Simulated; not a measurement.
A series in volume per atom on AsO2

Equation of state of a cubic crystal from periodic Kohn-Sham density functional theory without spin; pressure corrected for the finite basis. The results are calculated, by a development build.

Cell of the first row (space group Fm-3m, No. 225):
```
cell vectors (Å)
   0.0000     2.4556     2.4556
   2.4556     0.0000     2.4556
   2.4556     2.4556     0.0000
atoms (fractions of the cell vectors)
As  0.00000  0.00000  0.00000
O   0.25000  0.25000  0.25000
O   0.75000  0.75000  0.75000
```

Settings of every row: formula AsO2; structure type fluorite; functional PBE; spin treatment none; k mesh 37x37x37; occupation method fermi-dirac; occupation width 0.061225619 eV; wave cutoff 420 eV; datasets soft-1 PAW; density cutoff ratio 4.

Limits: a cubic model structure, not a phase known at ambient conditions.

```csv
row,volume per atom (Å³),pressure (GPa),energy above lowest point (meV/atom)
1,9.872,11.631,21.43
2,10.082,7.292,9.08
3,10.292,3.395,2.12
4,10.502,-0.104,0
5,10.712,-3.244,2.23
6,10.922,?,?
7,11.132,-8.583,17.99
```

Question: what pressure and energy above lowest point should row 6 give?

Worked fit of pressure. Take u = (V_r/V)^(2/3) − 1 with V_r = 10.397 Å³ an atom, which is twice the finite (Eulerian) strain; such expansions in the strain, on which the Birch-Murnaghan equation of state is built, carry the rest volume and the bulk modulus. The shown rows have u = 0.03515, 0.02072, 0.00679, -0.00668, -0.0197, -0.04452. Least squares give pressure = 1.5987 + 259.753 × u + 715.68 × u² + 409 × u³ GPa; a parabola predicts inner rows, each left out in turn, worse (root mean square 0.0082 against 0.00087 GPa). The rows lie off it by 0.000, 0.000, -0.001, 0.001, 0.000, 0.000. The pressure vanishes at u = -0.0063, or V = 10.5 Å³ an atom, and there the bulk modulus at fixed shape and fractions is B = −V dP/dV = (2/3)(1 + u) dP/du = 166 GPa. The withheld row has u = -0.03231, so the fit gives 1.5987 + 259.753 × (-0.03231) + 715.68 × (-0.03231)² + 409 × (-0.03231)³ = -6.061 GPa.

The calculation gave -6.06 GPa. The fit lies 0.001 GPa (0.0049 % of the column's range) below it, one unit of the last digit.

Worked fit of energy above lowest point. Take u = (V_r/V)^(2/3) − 1 with V_r = 10.397 Å³ an atom, which is twice the finite (Eulerian) strain; such expansions in the strain, on which the Birch-Murnaghan equation of state is built, carry the rest volume and the bulk modulus. The shown rows have u = 0.03515, 0.02072, 0.00679, -0.00668, -0.0197, -0.04452. Least squares give energy above lowest point = 0.489 + 155.82 × u + 12434.2 × u² + 2342 × u³ meV/atom; a parabola predicts inner rows, each left out in turn, worse (root mean square 0.047 against 0.0058 meV/atom). All shown rows lie on it to the printed digit. Its lowest point lies at u = -0.0063, or V = 10.5 Å³ an atom, and the curvature there gives the bulk modulus at fixed shape and fractions, B = (4/9)(1 + u)² E″(u)/V = 166 GPa. The withheld row has u = -0.03231, so the fit gives 0.489 + 155.82 × (-0.03231) + 12434.2 × (-0.03231)² + 2342 × (-0.03231)³ = 8.36 meV/atom.

The calculation gave 8.36 meV/atom. The fit meets it to the printed digit.
